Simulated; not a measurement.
The calculation used DFT PBE, scalar-relativistic, plane waves, PAW. Settings: cutoff 420 eV, Γ-centred meshes spaced at most about 0.3 Å⁻¹, and about 0.25 Å⁻¹ or finer for metals (2π included), Gaussian smearing. No spin polarisation.

All energies are static (0 K, no zero-point motion).

Compare these two cells of Al2H, each relaxed at this level.

1.

Space group I4/mmm (No. 139). a = 3.758 Å, b = 3.758 Å, c = 7.961 Å, α = 90.00°, β = 90.00°, γ = 90.00°
| atom | site | symmetry | x | y | z |
| --- | --- | --- | --- | --- | --- |
| Al | 4e | 4mm | 0.5000 | 0.5000 | 0.2850 |
| H | 2a | 4/mmm | 0.0000 | 0.0000 | 0.0000 |

2.

Space group Pnnm (No. 58). a = 4.677 Å, b = 5.288 Å, c = 2.905 Å, α = 90.00°, β = 90.00°, γ = 90.00°
```tsv
atom	site	symmetry	x	y	z
Al	4g	..m	0.2241	0.6700	0.0000
H	2a	..2/m	0.0000	0.0000	0.0000
```

Question: Which is lower in energy, and by how much?

Answer: Cell 2 is lower, by 83 meV/atom. Cell 1 has space group I4/mmm (No. 139), 18.7 Å³/atom and no gap on its mesh; cell 2 has the anti-CaCl2 type, space group Pnnm (No. 58), 12.0 Å³/atom and no gap. Counting H atoms around Al (those within 1.25 times the shortest such distance or 1.15 times the sum of covalent radii), cell 1 has Al 1 and cell 2 has Al 3. The denser one is the lower, and pressure would at first widen the difference. Even the lower one lies +0.26 eV/atom against the reference forms of the elements (uncorrected), so neither is stable at this level. In cell 1, Al has 1 H at 1.71 Å; around H lie 2 Al at 1.71 Å. In cell 2, around Al lie 3 H at 2.04–2.14 Å; H has 6 Al at 2.04–2.14 Å. Both come from invented guesses. Shaken at random and relaxed again, cell 2 falls into a cell with space group Pmmn (No. 59), 62 meV/atom lower and the lowest form computed, so it is a saddle point or a shallow minimum.

With hydrogen, zero-point motion can shift such differences by 10 meV/atom or more. Cells without such a test can be saddle points. Some structure types and database cells were kept out of the candidates from the start, so a known form may be missing.
